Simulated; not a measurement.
## Equation of state of titanium, bcc

These are results of an electronic-structure code, DFT, RPBE, plane waves (420 eV) with PAW, scalar-relativistic, not measurements. The PAW files were generated under PBE, with cores re-solved for the functional.

The cell is scaled uniformly from the relaxed one, with fractional coordinates and shape fixed. Energies are extrapolated to zero smearing, pressures are those at the given smearing. Magnetic state: spin not included.

| V (Å³/atom) | E − E₀ (meV/atom) | P (GPa) |
| --- | --- | --- |
| 15.724 | 88.9 | 15.65 |
| 16.439 | 35.5 | 9.47 |
| 17.153 | 7.2 | 4.30 |
| 17.868 | 0.1 | -0.03 |
| 18.583 | 10.6 | -3.65 |
| 19.297 | 35.8 | -6.66 |
| 20.012 | 73.3 | -9.17 |

Problem. Fit a third-order Birch-Murnaghan equation.

Solution. V₀ = 17.78 Å³/atom, B₀ = 100 GPa, B₀′ = 3.5.

Time and hardware: 7 timed runs behind this (RPBE equation of state) took 1.2 to 1.5 s of wall time each (median 1.3 s), on 2 threads (processor not recorded). The program was a development build.
